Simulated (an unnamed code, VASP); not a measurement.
# Two plane-wave programs on SiC

The input INCAR:

```
  PREC = Accurate
  ENCUT = 600
  EDIFF = 1E-7
  ISMEAR = 0
  SIGMA = 0.1
  LREAL = F
  LASPH = T
  NELM = 80
  ALGO = Normal
  ISIF = 3
  LWAVE = F
  LCHARG = F
  GGA = PE
  IBRION = 2
  NSW = 90
  EDIFFG = -0.04
```

KPOINTS

```
regular mesh
0
Gamma
  6 6 6
```

File POSCAR:

```
SiC
1.0
    4.7174867400      0.0000000000      0.0000000000
   -2.3587433700      4.0854633600      0.0000000000
    0.0000000000      0.0000000000      2.7821032200
Si C
3 3
Direct
    0.6226507000      0.0000000000      0.6666666700
    0.0000000000      0.6226507000      0.3333333300
    0.3773493000      0.3773493000      0.0000000000
    0.3773493000      0.0000000000      0.1666666700
    0.0000000000      0.3773493000      0.8333333300
    0.6226507000      0.6226507000      0.5000000000
```

Input for the unnamed code:

```yaml
crystal:
  lattice:
    - [4.71748674, 0.0, 0.0]
    - [-2.35874337, 4.08546336, 0.0]
    - [0.0, 0.0, 2.78210322]
  atoms:
    - { symbol: Si, position: [0.6226507, 0.0, 0.66666667] }
    - { symbol: Si, position: [0.0, 0.6226507, 0.33333333] }
    - { symbol: Si, position: [0.3773493, 0.3773493, 0.0] }
    - { symbol: C, position: [0.3773493, 0.0, 0.16666667] }
    - { symbol: C, position: [0.0, 0.3773493, 0.83333333] }
    - { symbol: C, position: [0.6226507, 0.6226507, 0.5] }
basis:
  ecutwfc: 420
kpoints:
  mp_grid: { grid: [6, 6, 6] }
hamiltonian:
  xc: pbe
scf:
  occupations: { method: gaussian, width: 0.1 }
  lower_state_search: "off"
output:
  forces: true
  stress: true
  eigenvalues: true
relax:
  adjacent_minimum: "off"
  f_tol: 0.04
  max_steps: 70
  cell: { stress_tol: 0.4 }
```

Alike in both runs: task relaxation of cell and atoms; functional PBE; k mesh 6 × 6 × 6; occupations gaussian, width 0.1 eV; no spin polarisation.

|  | VASP | unnamed code |
| --- | --- | --- |
| version | VASP 6.6.1 | unnamed code |
| potentials or method | VASP PAW PBE potentials, release 64 (Si, C) | scalar-relativistic, plane waves, PAW |
| plane-wave cutoff (eV) | 600 | 420 |
| valence electrons in the cell | 24 | 24 |

```tsv
	VASP	unnamed code	unnamed code less VASP
gap on the k mesh at the Fermi level, each at its own relaxed structure (eV)	1.42	1.43	+0.006
relaxed volume (Å³/atom)	10.44	10.44	-0.001
relaxed cell length with the largest relative difference (Å)	2.997	2.996	-0.0012
energy change over the relaxation (meV/atom)	-202	-203	-1.1
```

Caveats: the volume moved by over 15 % (VASP). A k mesh can miss the band edges.

Run times:

- unnamed code: 38 s of wall time on 1 thread of an Arm Neoverse V1, started by `dft run input.yaml --threads 1 --pin off --max-ram 2560MiB --backend cpu --events-out ev --progress --plain --runs-dir out`.

Each time is that of a single run on a host shared with other jobs, which can slow it. The unnamed code's time covers its whole relaxation, of 8 steps. The unnamed code was a development build.
